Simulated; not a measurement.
## What a trial cell of BeRh₃ relaxes into

Computed with DFT PBE, scalar-relativistic, plane waves, PAW. Cutoff 420 eV, Γ-centred k mesh, Gaussian smearing, no spin polarisation in the final step.

The start puts BeRh₃ on the A15 structure type (Pm-3n, No. 223), with Be in place of Si, Rh in place of Cr, at a guessed volume.

```
Be Rh
1.0
     4.57111    0.00000    0.00000
     0.00000    4.57111    0.00000
     0.00000    0.00000    4.57111
Be Rh
2 6
Direct
  0.00000 0.00000 0.00000
  0.50000 0.50000 0.50000
  0.00000 0.50000 0.25000
  0.00000 0.50000 0.75000
  0.25000 0.00000 0.50000
  0.75000 0.00000 0.50000
  0.50000 0.75000 0.00000
  0.50000 0.25000 0.00000
```

Cell and atoms relax at zero pressure; the relaxation can't lower the symmetry of the start. After a coarse first stage the cell is made exact in the group found at 0.06 Å.

The zero of energy is the elements' standard structures at the same level; no fitted shifts are applied.

(1) Describe the relaxed structure.

(2) What are its volume, energy, density and gap?

Results:

(1) It keeps Pm-3n (No. 223). The result has the A15 structure. Conventional cell: a = 4.743 Å. Around Be lie 12 Rh at 2.65 Å; Rh is coordinated by 2 Rh at 2.37 Å, 4 Be at 2.65 Å and 8 Rh at 2.90 Å.

```xyz
8
Lattice="4.7429 0.0000 0.0000 0.0000 4.7429 0.0000 0.0000 0.0000 4.7429" Properties=species:S:1:pos:R:3 pbc="T T T"
Be    0.0000    0.0000    0.0000
Be    2.3715    2.3715    2.3715
Rh    0.0000    2.3715    1.1857
Rh    0.0000    2.3715    3.5572
Rh    1.1857    0.0000    2.3715
Rh    3.5572    0.0000    2.3715
Rh    2.3715    3.5572    0.0000
Rh    2.3715    1.1857    0.0000
```

(2) The volume per atom is 13.34 Å³ and the density is 9.89 g/cm³. The energy over the elements is 0.14 eV/atom. The gap on the 8×8×8 mesh is 0 eV (a metal).

The final run used a 8×8×8 mesh on its 8-atom cell and 0.10 eV smearing. For metals, differences of a few meV/atom aren't resolved. A structure relaxed within its symmetry needn't be a true minimum.

Cost: 3 runs of about 1.3 core-minutes in all, on Arm Neoverse V1 (shared hosts).